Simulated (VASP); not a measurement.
# Si (P6_3/mmc) in VASP: electric field gradients with PBE

Aim: the electric field gradients of Si with PBE.

All numbers are computed with VASP 6.6.1; they aren't measurements. Logs are shortened: lines on timing, memory, paths and dates and some standing lists are left out, and cuts for length are marked.

### 1 The crystal as given

The structure is hexagonal, space group P6_3/mmc (No. 194). The conventional cell has a = 2.444 Å, b = 2.444 Å, c = 4.152 Å, α = 90.00°, β = 90.00°, γ = 120.00°. Si (site symmetry -6m2) is surrounded by 12 Si at 2.44 to 2.51 Å.

This isn't the form of Si at room conditions, which is diamond.

### 2 Electric field gradients, PBE

INCAR

```
PREC = Accurate
ENCUT = 520
EDIFF = 1E-8
ISMEAR = -1
SIGMA = 0.05
LREAL = Auto
LASPH = T
NELM = 60
ALGO = Fast
ISIF = 2
LWAVE = F
LCHARG = F
GGA = PE
LEFG = T
NBANDS = 96
```

KPOINTS

```
Automatic mesh
0
Gamma
  4 4 3
```

POSCAR

```
Si
1.0
    7.3319999999      0.0000000000      0.0000000000
   -3.6660000000      6.3496982605      0.0000000000
    0.0000000000      0.0000000000      8.3040000000
Si
36
Direct
    0.1111111111      0.2222222222      0.1250000000
    0.1111111111      0.2222222222      0.6250000000
    0.1111111111      0.5555555556      0.1250000000
    0.1111111111      0.5555555556      0.6250000000
    0.1111111111      0.8888888889      0.1250000000
    0.1111111111      0.8888888889      0.6250000000
    0.4444444444      0.2222222222      0.1250000000
    0.4444444444      0.2222222222      0.6250000000
    0.4444444444      0.5555555556      0.1250000000
    0.4444444444      0.5555555556      0.6250000000
    0.4444444444      0.8888888889      0.1250000000
    0.4444444444      0.8888888889      0.6250000000
    0.7777777778      0.2222222222      0.1250000000
    0.7777777778      0.2222222222      0.6250000000
    0.7777777778      0.5555555556      0.1250000000
    0.7777777778      0.5555555556      0.6250000000
    0.7777777778      0.8888888889      0.1250000000
    0.7777777778      0.8888888889      0.6250000000
    0.2222222222      0.1111111111      0.3750000000
    0.2222222222      0.1111111111      0.8750000000
    0.2222222222      0.4444444444      0.3750000000
    0.2222222222      0.4444444444      0.8750000000
    0.2222222222      0.7777777778      0.3750000000
    0.2222222222      0.7777777778      0.8750000000
    0.5555555556      0.1111111111      0.3750000000
    0.5555555556      0.1111111111      0.8750000000
    0.5555555556      0.4444444444      0.3750000000
    0.5555555556      0.4444444444      0.8750000000
    0.5555555556      0.7777777778      0.3750000000
    0.5555555556      0.7777777778      0.8750000000
    0.8888888889      0.1111111111      0.3750000000
    0.8888888889      0.1111111111      0.8750000000
    0.8888888889      0.4444444444      0.3750000000
    0.8888888889      0.4444444444      0.8750000000
    0.8888888889      0.7777777778      0.3750000000
    0.8888888889      0.7777777778      0.8750000000
```

Potentials or basis: VASP PAW PBE potentials, release 64 (Si).

Command:

```console
cat potpaw_PBE.64/Si/POTCAR > POTCAR
mpirun -np 1 vasp_std > vasp.out
```

OUTCAR:

```text
PREC = Accurate
   ENCUT = 520
   EDIFF = 1E-8
   ISMEAR = -1
   LREAL = Auto
   LASPH = T
   NELM = 60
   ISIF = 2
   GGA = PE

 ion  position               nearest neighbor table
   1  0.111  0.222  0.125-   7 2.44  13 2.44  17 2.44   5 2.44   9 2.44   3 2.44  31 2.51  32 2.51
                            19 2.51  20 2.51  21 2.51  22 2.51
   2  0.111  0.222  0.625-   8 2.44  14 2.44  18 2.44   6 2.44  10 2.44   4 2.44  31 2.51  32 2.51
                            19 2.51  20 2.51  21 2.51  22 2.51
   3  0.111  0.556  0.125-   9 2.44  15 2.44  11 2.44   5 2.44  13 2.44   1 2.44  33 2.51  34 2.51
                            23 2.51  24 2.51  21 2.51  22 2.51
   4  0.111  0.556  0.625-  10 2.44  16 2.44  12 2.44   6 2.44  14 2.44   2 2.44  33 2.51  34 2.51
                            23 2.51  24 2.51  21 2.51  22 2.51
   5  0.111  0.889  0.125-  11 2.44  17 2.44  15 2.44   7 2.44   3 2.44   1 2.44  35 2.51  36 2.51
                            23 2.51  24 2.51  19 2.51  20 2.51
   6  0.111  0.889  0.625-  12 2.44  18 2.44  16 2.44   8 2.44   4 2.44   2 2.44  35 2.51  36 2.51
                            23 2.51  24 2.51  19 2.51  20 2.51
   7  0.444  0.222  0.125-   1 2.44   5 2.44  11 2.44  13 2.44  15 2.44   9 2.44  19 2.51  20 2.51
                            27 2.51  28 2.51  25 2.51  26 2.51
   8  0.444  0.222  0.625-   2 2.44   6 2.44  12 2.44  14 2.44  16 2.44  10 2.44  19 2.51  20 2.51
                            27 2.51  28 2.51  25 2.51  26 2.51
   9  0.444  0.556  0.125-   3 2.44  11 2.44   1 2.44  17 2.44  15 2.44   7 2.44  21 2.51  22 2.51
[... 62 lines left out ...]
 A1 = (   7.3319999999,   0.0000000000,   0.0000000000)
 A2 = (  -3.6660000000,   6.3496982605,   0.0000000000)
 A3 = (   0.0000000000,   0.0000000000,   8.3040000000)

Analysis of symmetry for initial positions (statically):
=====================================================================
 Subroutine PRICEL returns following result:

  LATTYP: Found a hexagonal cell.
 ALAT       =     2.4439999997
 C/A-ratio  =     1.6988543373

  Lattice vectors:

 A1 = (   2.4439999997,   0.0000000000,   0.0000000000)
 A2 = (  -1.2219999999,   2.1165660866,   0.0000000000)
 A3 = (   0.0000000000,   0.0000000000,   4.1520000000)

  18 primitive cells build up your supercell.

 Routine SETGRP: Setting up the symmetry group for a
 hexagonal supercell.

 Subroutine GETGRP returns: Found 24 space group operations
 (whereof 12 operations were pure point group operations)
 out of a pool of 24 trial point group operations.

[... 869 lines left out ...]
  -------------------------------------------------------------------------------------
  Total      125.6987368    125.6987368    105.8096162     -0.0000000      0.0000000     -0.0000000
  in kB      520.9290908    520.9290908    438.5032703     -0.0000000      0.0000000     -0.0000000
  external PRESSURE =     493.4538173 kB  Pullay stress =       0.0000000 kB

 VOLUME and BASIS-vectors are now :
 -----------------------------------------------------------------------------
  energy-cutoff  :      520.00
  volume of cell :      386.60
      direct lattice vectors                 reciprocal lattice vectors
     7.332000000  0.000000000  0.000000000     0.136388434  0.078743899  0.000000000
    -3.666000000  6.349698261  0.000000000     0.000000000  0.157487798  0.000000000
     0.000000000  0.000000000  8.304000000     0.000000000  0.000000000  0.120423892

 POSITION                                       TOTAL-FORCE (eV/Angst)
 -----------------------------------------------------------------------------------
     -0.00000      1.41104      1.03800         0.000000     -0.000000     -0.000000
     -0.00000      1.41104      5.19000         0.000000      0.000000      0.000000
     -1.22200      3.52761      1.03800         0.000000     -0.000000      0.000000
     -1.22200      3.52761      5.19000         0.000000     -0.000000     -0.000000
     -2.44400      5.64418      1.03800         0.000000      0.000000     -0.000000
     -2.44400      5.64418      5.19000         0.000000      0.000000     -0.000000
[... 28 lines left out ...]
      3.66600      4.93865      3.11400        -0.000000     -0.000000     -0.000000
      3.66600      4.93865      7.26600        -0.000000     -0.000000     -0.000000
 -----------------------------------------------------------------------------------
    total drift:                                0.000000     -0.000000     -0.000000

  FREE ENERGIE OF THE ION-ELECTRON SYSTEM (eV)
  ---------------------------------------------------
  free  energy   TOTEN  =      -161.8146538598 eV

  energy  without entropy=     -161.6455226518  energy(sigma->0) =     -161.73008826

 Electric field gradients (V/A^2)
---------------------------------------------------------------------
 ion       V_xx      V_yy      V_zz      V_xy      V_xz      V_yz
---------------------------------------------------------------------
   1      -3.541    -3.541     7.081     0.000    -0.000     0.000
   2      -3.541    -3.541     7.081     0.000    -0.000     0.000
   3      -3.541    -3.541     7.081     0.000    -0.000    -0.000
   4      -3.541    -3.541     7.081     0.000    -0.000    -0.000
   5      -3.541    -3.541     7.081    -0.000     0.000    -0.000
   6      -3.541    -3.541     7.081    -0.000    -0.000     0.000
[... 28 lines left out ...]
  35      -3.541    -3.541     7.081     0.000     0.000    -0.000
  36      -3.541    -3.541     7.081     0.000    -0.000     0.000
---------------------------------------------------------------------

 Electric field gradients after diagonalization (V/A^2)
 (convention: |V_zz| > |V_xx| > |V_yy|)
----------------------------------------------------------------------
 ion       V_xx      V_yy      V_zz     asymmetry (V_yy - V_xx)/ V_zz
----------------------------------------------------------------------
   1      -3.541    -3.541     7.081       0.000
   2      -3.541    -3.541     7.081       0.000
   3      -3.541    -3.541     7.081       0.000
   4      -3.541    -3.541     7.081       0.000
   5      -3.541    -3.541     7.081       0.000
   6      -3.541    -3.541     7.081       0.000
[... 28 lines left out ...]
  35      -3.541    -3.541     7.081       0.000
  36      -3.541    -3.541     7.081       0.000
----------------------------------------------------------------------

           NMR quadrupolar parameters

 Cq : quadrupolar parameter    Cq=e*Q*V_zz/h
 eta: asymmetry parameters     (V_yy - V_xx)/ V_zz
 Q  : nuclear electric quadrupole moment in mb (millibarn)
----------------------------------------------------------------------
 ion       Cq(MHz)       eta       Q (mb)
----------------------------------------------------------------------
   1       0.017       0.000       1.000
   2       0.017       0.000       1.000
   3       0.017       0.000       1.000
   4       0.017       0.000       1.000
   5       0.017       0.000       1.000
   6       0.017       0.000       1.000
[... 28 lines left out ...]
  35       0.017       0.000       1.000
  36       0.017       0.000       1.000
----------------------------------------------------------------------
```

OSZICAR:

```text
N       E                     dE             d eps       ncg     rms          rms(c)
DAV:   1     0.396013285988E+03    0.39601E+03   -0.61600E+04  1536   0.134E+03
DAV:   2    -0.128541832439E+03   -0.52456E+03   -0.49541E+03  1832   0.206E+02
DAV:   3    -0.162280916243E+03   -0.33739E+02   -0.31737E+02  1880   0.416E+01
[... 11 lines left out ...]
RMM:  15    -0.161814654107E+03    0.59603E-06   -0.82594E-08  1359   0.518E-04    0.224E-03
RMM:  16    -0.161814653977E+03    0.13052E-06   -0.11099E-08  1136   0.186E-04    0.770E-04
RMM:  17    -0.161814653871E+03    0.10586E-06   -0.37319E-09   970   0.120E-04    0.190E-04
RMM:  18    -0.161814653854E+03    0.16684E-07   -0.70071E-10   518   0.560E-05    0.854E-06
RMM:  19    -0.161814653860E+03   -0.57626E-08   -0.22364E-10   434   0.495E-05
   1 F= -.16181465E+03 E0= -.16173009E+03  d E =-.169131E+00
```

stdout:

```text
POSCAR found type information on POSCAR Si
 POSCAR found :  1 types and      36 ions
 scaLAPACK will be used
 LDA part: xc-table for (Slater+PW92), standard interpolation
 POSCAR, INCAR and KPOINTS ok, starting setup
 FFT: planning ... GRIDC
 FFT: planning ... GRID_SOFT
 FFT: planning ... GRID
 WAVECAR not read
 entering main loop
WARNING in EDDRMM: call to ZHEGV failed, returncode =   8  4     69
WARNING in EDDRMM: call to ZHEGV failed, returncode =   8  4     91
WARNING in EDDRMM: call to ZHEGV failed, returncode =   8  4     93
WARNING in EDDRMM: call to ZHEGV failed, returncode =   8  4     80
WARNING in EDDRMM: call to ZHEGV failed, returncode =   8  4     81
WARNING in EDDRMM: call to ZHEGV failed, returncode =   8  4     82
WARNING in EDDRMM: call to ZHEGV failed, returncode =   8  4     84
WARNING in EDDRMM: call to ZHEGV failed, returncode =   8  4     85
WARNING in EDDRMM: call to ZHEGV failed, returncode =   8  4     68
WARNING in EDDRMM: call to ZHEGV failed, returncode =   8  4     92
WARNING in EDDRMM: call to ZHEGV failed, returncode =   8  4     90
WARNING in EDDRMM: call to ZHEGV failed, returncode =   8  4     92
WARNING in EDDRMM: call to ZHEGV failed, returncode =   8  4     79
ion   1

ion   2

ion   3

ion   4

ion   5

ion   6

ion   7

ion   8

ion   9

ion  10

ion  11

ion  12

ion  13

ion  14

ion  15

ion  16

ion  17

ion  18

ion  19

ion  20

ion  21

ion  22

ion  23

ion  24

ion  25

ion  26

ion  27

ion  28

ion  29

ion  30

ion  31

ion  32

ion  33

ion  34

ion  35

ion  36
```

Wall time 10 min (1 thread of Intel Xeon Platinum 8488C (Sapphire Rapids), shared host); peak memory 0.53 GiB.

What came out:

| Quantity | Value |
| --- | --- |
| Free energy | -161.8147 eV |
| Pressure | 49.3 GPa |
| Band gap on the k mesh | none (metal or under the smearing width) |

Stress tensor (GPa, compression positive):
```
52.09  0.00  0.00
 0.00 52.09  0.00
 0.00  0.00 43.85
```

Levels at points of the mesh, in eV from the Fermi level:
```tsv
k point	band 70	band 71	band 72	band 73	band 74	band 75
(0.00, 0.00, 0.00)	-1.61	-1.61	-0.19	-0.19	0.24	0.24
(0.50, 0.00, 0.00)	0.92	0.96	0.96	0.96	0.96	0.96
```

Electric field gradients, principal values (V/Å²):
```csv
atom,Vxx,Vyy,Vzz
1 Si,-3.541,-3.541,7.081
2 Si,-3.541,-3.541,7.081
3 Si,-3.541,-3.541,7.081
4 Si,-3.541,-3.541,7.081
5 Si,-3.541,-3.541,7.081
6 Si,-3.541,-3.541,7.081
7 Si,-3.540,-3.541,7.081
8 Si,-3.540,-3.541,7.081
9 Si,-3.541,-3.541,7.081
10 Si,-3.541,-3.541,7.081
11 Si,-3.541,-3.541,7.081
12 Si,-3.541,-3.541,7.081
13 Si,-3.540,-3.541,7.081
14 Si,-3.540,-3.541,7.081
15 Si,-3.540,-3.541,7.081
16 Si,-3.540,-3.541,7.081
17 Si,-3.541,-3.541,7.081
18 Si,-3.541,-3.541,7.081
19 Si,-3.541,-3.541,7.081
20 Si,-3.541,-3.541,7.081
21 Si,-3.540,-3.541,7.081
22 Si,-3.540,-3.541,7.081
23 Si,-3.540,-3.541,7.081
24 Si,-3.540,-3.541,7.081
25 Si,-3.541,-3.541,7.081
26 Si,-3.541,-3.541,7.081
27 Si,-3.541,-3.541,7.081
28 Si,-3.541,-3.541,7.081
29 Si,-3.540,-3.541,7.081
30 Si,-3.540,-3.541,7.081
31 Si,-3.541,-3.541,7.081
32 Si,-3.541,-3.541,7.081
33 Si,-3.541,-3.541,7.081
34 Si,-3.541,-3.541,7.081
35 Si,-3.541,-3.541,7.081
36 Si,-3.541,-3.541,7.081
```

Caveat: the pressure on the cell as given is tens of GPa.
